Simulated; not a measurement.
input.yaml

```yaml
crystal:
  lattice:
    - [0.0, 2.505413798, 2.505413798]
    - [2.505413798, 0.0, 2.505413798]
    - [2.505413798, 2.505413798, 0.0]
  atoms:
    - { symbol: Cr, position: [0.125, 0.125, 0.125], spin: 1.45 }
    - { symbol: Cr, position: [0.875, 0.875, 0.875], spin: -1.45 }
hamiltonian:
  xc: lda
  pseudopotentials:
    kind: paw
    paw:
      Cr: "pseudopotentials/Cr.paw"
basis:
  ecutwfc: 420
  fft_grid_basis: typed
kpoints:
  mp_grid: { grid: [12, 12, 12], shift: [0, 0, 0] }
magnetization:
  spin_polarized: true
scf:
  occupations: { method: fermi_dirac, width: 0.05 }
  lower_state_search: "off"
output:
  stress: true
```

and its output:

```
Warning: the record states the generating functional pbe (its physics header spells it `PBE`), which answers neither for hamiltonian.xc's functional nor for the lda family's — results may be inconsistent (PPs are generated against a specific XC)
Engine: dft, aarch64-unknown-linux-gnu
Pseudopotentials: kind: paw
Pseudopotential: Cr, paw, valence charge 14, recommended cutoff 420 eV (normal) 
Functional definition: SPW92
  exchange = slater_x
  correlation = pw_c
Crystal: 2 atoms, lattice volume = 31.453 Å³
Basis set: ecut = 420 eV, 609 PW (Γ)
Bands: 20, of which v1, the nominal top of the filled ones, is band 14 counted from 1 (13 counted from 0)
Symmetry: 24 space group operations
Space group: F-43m (ITA 216), of the structure as read, at distance tolerance 3.2e-5 Å
Magnetic group: BNS 227.130 (UNI 1632), of the structure as read, at distance tolerance 3.2e-5 Å
k-points: 72 of 1728 (time reversal used)
Non-local potential: Cr, projectors of the file, l = 0: 3, l = 1: 2, l = 2: 3, l = 3: 1
PAW form: soft (Blöchl's): semilocal exchange-correlation on the pseudo side does not see the compensation charge
PAW frozen core: Cr, regenerated for the run's functional, and the local potential with it (the file was generated under x = pbe(κ = 0.804, μ = 0.2195149727645171), c = pbe(β = 0.06672455060314922))
PAW one-centre angular grid: Cr, 590 points (default); XC on 64 Gauss nodes
Initial density: superposition of atomic densities (chi_scale 0.1, normalization cell)
Starting moments: Σ|m| = 2.9 μB on 2 of 2 sites
Starting magnetic order: antiferromagnet; an inversion exchanges its spin sublattices: spin-degenerate at every k-point
Initial wavefunctions: pseudopotential atomic-orbital guess
Functional: x = slater, c = lda
SCF iter   1: F=—  HF=-6642.613752 eV  |F-HF|=—  |Δ(HF+E_count)|=         —  Δρ=7.03e-2 (↑7.03e-2 ↓7.03e-2)  dr2=3.65e0  dr2_m=3.31e-1  M=-0.000 μB ∫|m|=2.222 μB  β_m=0.30  ethr=3.10e-3  ⟨swp⟩=3.1  Hψ=10935  notcnv=0
spin=Collinear: Kerker preconditioning applied to the charge; magnetization (m = ρ↑ − ρ↓) channel mixes plain (no charge-response kernel on spin).
SCF iter   2: F=—  HF=-6641.859738 eV  |F-HF|=—  |Δ(HF+E_count)|=   7.54e-1  Δρ=3.21e-2 (↑3.21e-2 ↓3.21e-2)  dr2=7.20e-1  dr2_m=6.78e-2  M=0.000 μB ∫|m|=2.417 μB  β_m=0.30  ethr=3.10e-3  ⟨swp⟩=2.8  Hψ=6424  notcnv=0  defer=86
SCF iter   3: F=—  HF=-6641.705428 eV  |F-HF|=—  |Δ(HF+E_count)|=   1.54e-1  Δρ=1.13e-2 (↑1.13e-2 ↓1.13e-2)  dr2=3.80e-2  dr2_m=1.06e-2  M=0.000 μB ∫|m|=2.598 μB  β_m=1.00  ethr=2.57e-3  ⟨swp⟩=2.0  Hψ=4368  notcnv=0  defer=86
SCF iter   4: F=—  HF=-6641.716658 eV  |F-HF|=—  |Δ(HF+E_count)|=   1.12e-2  Δρ=4.30e-3 (↑4.29e-3 ↓4.30e-3)  dr2=1.03e-3  dr2_m=4.95e-3  M=-0.000 μB ∫|m|=2.718 μB  β_m=1.00  ethr=1.36e-4  ⟨swp⟩=2.2  Hψ=6372  notcnv=0  defer=62
SCF iter   5: F=—  HF=-6641.713778 eV  |F-HF|=—  |Δ(HF+E_count)|=   2.88e-3  Δρ=3.49e-3 (↑3.49e-3 ↓3.45e-3)  dr2=2.29e-3  dr2_m=2.96e-3  M=0.000 μB ∫|m|=2.796 μB  β_m=1.00  ethr=3.69e-6  ⟨swp⟩=2.0  Hψ=4862  notcnv=0  defer=62
SCF iter   6: F=—  HF=-6641.712175 eV  |F-HF|=—  |Δ(HF+E_count)|=   1.60e-3  Δρ=2.13e-3 (↑1.78e-3 ↓2.13e-3)  dr2=1.03e-3  dr2_m=7.44e-4  M=-0.000 μB ∫|m|=2.835 μB  β_m=1.00  ethr=3.69e-6  ⟨swp⟩=2.0  Hψ=4820  notcnv=0  defer=62
SCF iter   7: F=—  HF=-6641.714833 eV  |F-HF|=—  |Δ(HF+E_count)|=   2.66e-3  Δρ=2.08e-3 (↑2.08e-3 ↓1.43e-3)  dr2=3.32e-4  dr2_m=8.15e-4  M=0.000 μB ∫|m|=2.874 μB  β_m=1.00  ethr=3.66e-6  ⟨swp⟩=2.1  Hψ=3431  notcnv=0  defer=62
SCF iter   8: F=—  HF=-6641.716810 eV  |F-HF|=—  |Δ(HF+E_count)|=   1.98e-3  Δρ=1.57e-3 (↑1.50e-3 ↓1.57e-3)  dr2=3.58e-5  dr2_m=6.59e-4  M=-0.000 μB ∫|m|=2.909 μB  β_m=1.00  ethr=1.19e-6  ⟨swp⟩=1.8  Hψ=3231  notcnv=0  defer=62
SCF iter   9: F=—  HF=-6641.718538 eV  |F-HF|=—  |Δ(HF+E_count)|=   1.73e-3  Δρ=1.26e-3 (↑1.24e-3 ↓1.26e-3)  dr2=6.51e-5  dr2_m=4.32e-4  M=-0.000 μB ∫|m|=2.939 μB  β_m=0.30  ethr=1.28e-7  ⟨swp⟩=2.0  Hψ=4961  notcnv=0  defer=62
Mixer restart at iter 9: flushing history
spin-set hold released at iteration 9 (site moments contracting): the magnetisation degrees of freedom join the quasi-Newton model from the next iteration; the mixer history was flushed
SCF iter  10: F=—  HF=-6641.720325 eV  |F-HF|=—  |Δ(HF+E_count)|=   1.79e-3  Δρ=1.77e-3 (↑1.77e-3 ↓1.75e-3)  dr2=1.18e-5  dr2_m=8.89e-4  M=0.000 μB ∫|m|=2.959 μB  β_m=0.46  ethr=1.28e-7  ⟨swp⟩=2.2  Hψ=4506  notcnv=0  defer=62
SCF iter  11: F=—  HF=-6641.722917 eV  |F-HF|=—  |Δ(HF+E_count)|=   2.59e-3  Δρ=2.61e-3 (↑2.06e-3 ↓2.61e-3)  dr2=1.16e-4  dr2_m=1.57e-3  M=-0.000 μB ∫|m|=3.029 μB  β_m=0.62  ethr=4.20e-8  ⟨swp⟩=2.8  Hψ=5186  notcnv=0  defer=62
SCF iter  12: F=—  HF=-6641.725540 eV  |F-HF|=—  |Δ(HF+E_count)|=   2.62e-3  Δρ=6.37e-3 (↑6.37e-3 ↓2.86e-3)  dr2=3.01e-2  dr2_m=9.91e-4  M=0.004 μB ∫|m|=3.110 μB  β_m=0.20  ethr=4.20e-8  ⟨swp⟩=2.7  Hψ=5892  notcnv=0  defer=60  recentre
SCF iter  13: F=—  HF=-6641.723798 eV  |F-HF|=—  |Δ(HF+E_count)|=   1.74e-3  Δρ=1.37e-3 (↑1.09e-3 ↓1.37e-3)  dr2=3.22e-5  dr2_m=4.35e-4  M=-0.000 μB ∫|m|=3.101 μB  β_m=0.33  ethr=4.20e-8  ⟨swp⟩=3.1  Hψ=6190  notcnv=0  defer=60
SCF iter  14: F=—  HF=-6641.725043 eV  |F-HF|=—  |Δ(HF+E_count)|=   1.24e-3  Δρ=1.42e-4 (↑1.42e-4 ↓1.40e-4)  dr2=3.40e-6  dr2_m=3.67e-6  M=-0.000 μB ∫|m|=3.243 μB  β_m=0.71  ethr=4.20e-8  ⟨swp⟩=3.0  Hψ=6411  notcnv=0  defer=60
SCF iter  15: F=—  HF=-6641.725071 eV  |F-HF|=—  |Δ(HF+E_count)|=   2.81e-5  Δρ=5.74e-5 (↑3.69e-5 ↓5.74e-5)  dr2=8.88e-7  dr2_m=3.55e-7  M=-0.000 μB ∫|m|=3.261 μB  β_m=0.79  ethr=1.22e-8  ⟨swp⟩=2.2  Hψ=5030  notcnv=0  defer=60
SCF iter  16: F=—  HF=-6641.725073 eV  |F-HF|=—  |Δ(HF+E_count)|=   1.57e-6  Δρ=4.44e-5 (↑3.96e-5 ↓4.44e-5)  dr2=1.41e-6  dr2_m=1.06e-7  M=0.000 μB ∫|m|=3.263 μB  β_m=0.74  ethr=3.17e-9  ⟨swp⟩=2.0  Hψ=4945  notcnv=0  defer=60
iter 17 did not close the SCF: its close was put off for a magnetic moment that had not settled (scf_convergence_deferred on its scf_iter line)
SCF iter  17: F=-6641.725072 eV  HF=-6641.725072 eV  |F-HF|=2.87e-8  |Δ(HF+E_count)|=   2.94e-7  Δρ=1.15e-5 (↑8.54e-6 ↓1.15e-5)  dr2=5.17e-8  dr2_m=2.26e-8  M=-0.000 μB ∫|m|=3.262 μB  β_m=0.87  ethr=3.57e-10  ⟨swp⟩=2.0  Hψ=9599  notcnv=0
SCF iter  18: F=-6641.725072 eV  HF=-6641.725072 eV  |F-HF|=1.89e-10  |Δ(HF+E_count)|=   8.27e-9  Δρ=3.15e-6 (↑3.05e-6 ↓3.15e-6)  dr2=3.56e-9  dr2_m=1.89e-9  M=0.000 μB ∫|m|=3.263 μB  ethr=1.85e-10  ⟨swp⟩=2.0  Hψ=8339  notcnv=0
SCF 1 converged in 18 iterations: F = -6641.725072 eV  dr2 = 3.56e-9
SCF converged after 18 iterations
Magnetization: 0.0000 μB (14.0000 up, 14.0000 down)
Absolute magnetization: 3.2631 μB (∫|ρ↑−ρ↓|, with the PAW one-centre terms)
Spin contamination: 1.0361 ħ² per cell (⟨S²⟩ above its minimum at these occupations)
Per-site moments (μB) at R_I (Å): [(1.448989390846658, 0.8950226983747721), (-1.4489892883133921, 0.8950226983747721)]
Free energy (F): -6641.725072 eV
Harris-Foulkes:  -6641.725072 eV  (|F-HF|=1.89e-10)
Internal energy: -6641.710288 eV  (E = F + TS)
E sigma→0 (E₀):  -6641.717680 eV
Entropy (-TS):   -0.014785 eV (-7.392 meV/atom)
Fermi energy:    12.769513 eV
--- Per-component energies (eV) ---
  E_band       = -443.977332
  E_kinetic    = 694.433601
  E_local      = -3364.424515  (includes V_loc(G=0)·N_el)
  E_nonlocal   = 181.341798
  E_hartree    = 1448.994833
  E_xc         = -274.839287
  E_vxc        = -352.508231  (∫ρ·V_xc dr)
  E_paw        = -2293.853142  (= ΣΔE_a)
  E_vpaw       = -500.810446  (= ΣTr[D̂ρ^β])
  E_aug_tail   = 0.000683  (compensation charges beyond the density's cutoff)
  E_ewald      = -3034.094508
  E_core_change = 0.730249  (= ΣΔE_core)
  E_smearing   = -0.014785  (= −TS)
  E_closure    = 0.000000  (closes the sum)
  Σ components = -6641.725072   (vs F -6641.725072, Δ=0.00e0)
--- Stress (GPa, compression-positive) ---
       -0.043340      -0.000000       0.000000
       -0.000000      -0.043340      -0.000000
        0.000000      -0.000000      -0.043340
  P = ⅓ Tr σ = -0.0433 GPa (-0.433 kbar)
```

Run time: the run behind this (2 atoms in its input) needed 7.7 s (wall time) on 2 threads of Arm Neoverse V1. The host was shared, and the program was a development build.
